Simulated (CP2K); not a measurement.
TaN:

```
Ta N
1.0
     3.39912    0.00000    0.00000
     0.00000    3.39912    0.00000
     0.00000    0.00000    4.97696
Ta N
2 2
Direct
  0.00000 0.00000 0.00000
  0.50000 0.50000 0.00000
  0.50000 0.00000 0.26700
  0.00000 0.50000 0.73300
```

The cell was built by a generator and needn't be a form met in nature.

Base run:

- Program: CP2K 2026.2
- Functional: BLYP
- Dispersion: D4
- Potentials or basis: GTH_POTENTIALS Ta GTH-PBE-q13, N GTH-BLYP-q5; TZVP-MOLOPT-PBE-GTH basis
- Density cutoff: 6123 eV
- k mesh: 8 × 8 × 6
- Occupations: fermi-dirac, width 0.05 eV
- Spin: no spin polarisation

Its results: band gap on the k mesh none (metal or under the smearing width); pressure 34.7 GPa; largest force 2.582 eV/Å.

**Question.** The run is repeated on the same cell with these changes: dispersion from D4 to D3. What comes out?

**Answer.** Band gap on the k mesh none (metal or under the smearing width); pressure 29.7 GPa; largest force 2.491 eV/Å.

Caveats: the potentials were made for another functional, which shifts forces and pressure; the pressure on the cell as given is tens of GPa; the basis of atomic orbitals isn't converged, which shifts pressures, moduli and gaps; pairwise dispersion overbinds metals, which lowers pressure and volume.

Wall times with 4 atoms in the input: BLYP+D4 single point, 46 s; BLYP+D3 single point, 47 s. They ran on one thread of AMD EPYC 9R45 (Zen 5). Launch command: `OMP_NUM_THREADS=1 cp2k.psmp -i tan_scf.inp -o tan_scf.out`. Each time covers all that its run computed. The hosts were shared with other jobs.
